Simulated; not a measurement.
Here is a calculation.

Contents of input.yaml:

```yaml
crystal:
  lattice:
    - [3.0394839, 0.0, 0.0]
    - [0.0, 3.00939, 0.0]
    - [0.0, 0.0, 3.68042]
  atoms:
    - { symbol: Ti, position: [0.0, 0.0, 0.0] }
    - { symbol: O, position: [0.0, 0.0, 0.5] }
hamiltonian:
  xc: pbe
  pseudopotentials: { kind: paw }
kpoints:
  mp_grid: { grid: [9, 9, 7] }
scf:
  occupations: { method: fermi_dirac, width: 0.05 }
output:
  forces: true
  stress: true
  eigenvalues: true
  write_density: true
  write_potential: true
  elf: true
  volumetric_format: npy
relax:
  f_tol: 0.01
  max_steps: 40
```

Potentials or basis: built-in PAW.

The run is started by

```console
$ dft run input.yaml --threads 2 --pin off --max-ram 5632MiB --backend cpu --events-out ev --progress --plain --runs-dir out
```

**Question.** Predict the band gap on the k mesh.

**Answer.** None (metal or under the smearing width).

Final structure:
```
Ti O
1.0
     3.03948    0.00000    0.00000
     0.00000    3.00939    0.00000
     0.00000    0.00000    3.68042
Ti O
1 1
Direct
  0.00000 0.00000 0.00000
  0.00000 0.00000 0.50000
```

Caveat: the relaxation stopped at its first step, so nothing moved; semilocal functionals often make such compounds metallic where correlation or magnetic order opens a gap, which also shifts bond lengths.

Time and hardware: the PBE relaxation behind this (2 atoms in its input) took 2.9 s on 2 threads of Intel Xeon at 2.7 GHz, with a peak memory of 0.38 GiB. The host was shared, so the time is rough. The program was a development build.
